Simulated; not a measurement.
Level of theory: DFT PBE, scalar-relativistic, plane waves, PAW. Settings: cutoff 420 eV, Γ-centred meshes spaced at most about 0.3 Å⁻¹, and about 0.25 Å⁻¹ or finer for metals (2π included), Gaussian smearing. No spin polarisation.

Temperature and zero-point effects are left out.

Two forms of GaSe₃ were relaxed alike.

A.

```
CELL_PARAMETERS angstrom
0.00000 3.44254 3.44254
3.44254 0.00000 3.44254
3.44254 3.44254 0.00000
ATOMIC_POSITIONS crystal
Ga 0.00000 0.00000 0.00000
Se 0.50000 0.50000 0.50000
Se 0.25000 0.25000 0.25000
Se 0.75000 0.75000 0.75000
```

B.

```
CELL_PARAMETERS angstrom
6.52143 0.00000 0.00000
-3.26072 5.64773 0.00000
0.00000 0.00000 5.71005
ATOMIC_POSITIONS crystal
Ga 0.33333 0.66667 0.25000
Ga 0.66667 0.33333 0.75000
Se 0.79546 0.59091 0.25000
Se 0.20454 0.79546 0.75000
Se 0.40909 0.20454 0.25000
Se 0.20454 0.40909 0.75000
Se 0.79546 0.20454 0.25000
Se 0.59091 0.79546 0.75000
```

Problem. Which form is favoured at zero pressure, and by what margin per atom?

Solution. B is lower, by 34 meV/atom. A has the BiF3 (D0_3) type, space group Fm-3m (No. 225), 20.4 Å³/atom and no gap on its mesh; B has Ga and Se ordered on hcp sites, space group P6_3/mmc (No. 194), 26.3 Å³/atom and no gap. Counting Se atoms around Ga (those within 1.25 times the shortest such distance or 1.15 times the sum of covalent radii; a plus sign parts nearer from farther groups; the shortest distance is added where it is long for a bond), A has Ga 8+6 from 3.0 Å and B has Ga 12 from 3.2 Å. B holds Se–Se units of three or more atoms (shortest 2.52 Å); in A the shortest Se–Se distance is 2.98 Å. The lower one is the more open, so pressure narrows the difference. Even the lower one lies +0.30 eV/atom against the reference forms of the elements (uncorrected), so neither is stable at this level. In A, Ga is surrounded by 8 Se at 2.98 Å and 6 Se at 3.44 Å; Se on a site of symmetry m-3m has 8 Se at 2.98 Å and 6 Ga at 3.44 Å; around Se on a site of symmetry -43m lie 4 Ga at 2.98 Å, 4 Se at 2.98 Å and 6 Se at 3.44 Å. In B, Ga has 12 Se at 3.20–3.29 Å; Se is surrounded by 2 Se at 2.52 Å and 4 Ga at 3.20–3.29 Å. Both come from invented guesses. The lowest form computed isn't among them: it has space group I4/mcm (No. 140), 29.5 Å³/atom and lies 204 meV/atom below the best shown.

In Fm-3m an odd number of electrons in the primitive cell allows no gap without spin; a larger cell or a magnetic state could open one. Cells relaxed within their symmetry can be saddle points. Some types were kept out of the candidates beforehand, so the set may lack a known form.
